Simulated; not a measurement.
Computed with DFT PBE, scalar-relativistic, plane waves, PAW. All cells share a 420 eV cutoff and Γ-centred k meshes spaced about 0.3 Å⁻¹ or finer (0.25 for metals, 2π included). No spin polarisation in the final relaxations.

These are static total energies at zero pressure. All come from trial cells, and lower structures may exist.

Question: These unrelaxed guesses for Ti₅Si₂Te are each relaxed within their symmetry. Order them by the energy at which they end, lowest first.
A.

```cif
data_structure
_symmetry_space_group_name_H-M 'Cmcm'
_symmetry_Int_Tables_number 63
_cell_length_a 13.1600
_cell_length_b 7.6000
_cell_length_c 5.2000
_cell_angle_alpha 90.000
_cell_angle_beta 90.000
_cell_angle_gamma 90.000
_cell_volume 520.08
loop_
_atom_site_label
_atom_site_type_symbol
_atom_site_symmetry_multiplicity
_atom_site_Wyckoff_symbol
_atom_site_fract_x
_atom_site_fract_y
_atom_site_fract_z
_atom_site_occupancy
Ti1 Ti 8 e 0.66700 0.00000 0.00000 1
Ti2 Ti 4 c 0.50000 0.25000 0.25000 1
Ti3 Ti 8 g 0.12500 0.12500 0.25000 1
Si1 Si 8 g 0.19500 0.80500 0.25000 1
Te1 Te 4 c 0.50000 0.89000 0.25000 1
```

B.

```cif
data_structure
_symmetry_space_group_name_H-M 'I4/mcm'
_symmetry_Int_Tables_number 140
_cell_length_a 6.5500
_cell_length_b 6.5500
_cell_length_c 12.1000
_cell_angle_alpha 90.000
_cell_angle_beta 90.000
_cell_angle_gamma 90.000
_cell_volume 519.12
loop_
_atom_site_label
_atom_site_type_symbol
_atom_site_symmetry_multiplicity
_atom_site_Wyckoff_symbol
_atom_site_fract_x
_atom_site_fract_y
_atom_site_fract_z
_atom_site_occupancy
Ti1 Ti 16 l 0.83400 0.66600 0.35500 1
Ti2 Ti 4 c 0.50000 0.50000 0.00000 1
Si1 Si 8 h 0.38000 0.88000 0.00000 1
Te1 Te 4 a 0.50000 0.50000 0.25000 1
```

C.

```cif
data_structure
_symmetry_space_group_name_H-M 'R-3m:H'
_symmetry_Int_Tables_number 166
_cell_length_a 4.8331
_cell_length_b 4.8331
_cell_length_c 22.8194
_cell_angle_alpha 90.000
_cell_angle_beta 90.000
_cell_angle_gamma 120.000
_cell_volume 461.63
loop_
_atom_site_label
_atom_site_type_symbol
_atom_site_symmetry_multiplicity
_atom_site_Wyckoff_symbol
_atom_site_fract_x
_atom_site_fract_y
_atom_site_fract_z
_atom_site_occupancy
Ti1 Ti 3 b 0.33333 0.66667 0.16667 1
Ti2 Ti 6 c 0.33333 0.66667 0.03134 1
Ti3 Ti 6 c 0.00000 0.00000 0.21679 1
Si1 Si 6 c 0.00000 0.00000 0.08828 1
Te1 Te 3 a 0.00000 0.00000 0.00000 1
```

Answer: B (ends in I4/mcm, 0 meV/atom), A (ends in Cmcm, 74 meV/atom), C (ends in R-3m, 0.35 eV/atom).

Spin–orbit coupling, which can matter for Te, is left out. Cells relaxed within their symmetry can be saddle points. Some candidate types were left out of the draw beforehand, so a known form may be missing.

Timing: 6 of the runs behind this (PBE cell relaxation; inputs of 8 to 16 atoms) needed 1.9 to 14 min of wall time each (median 5.8 min), on one thread of Arm Neoverse V2. Launch command: `dft run input.yaml --threads 1 --pin off --max-ram 2560MiB --backend cpu --events-out ev --progress --plain --runs-dir out`. The hosts were shared, so the times are rough. The program was a development build.
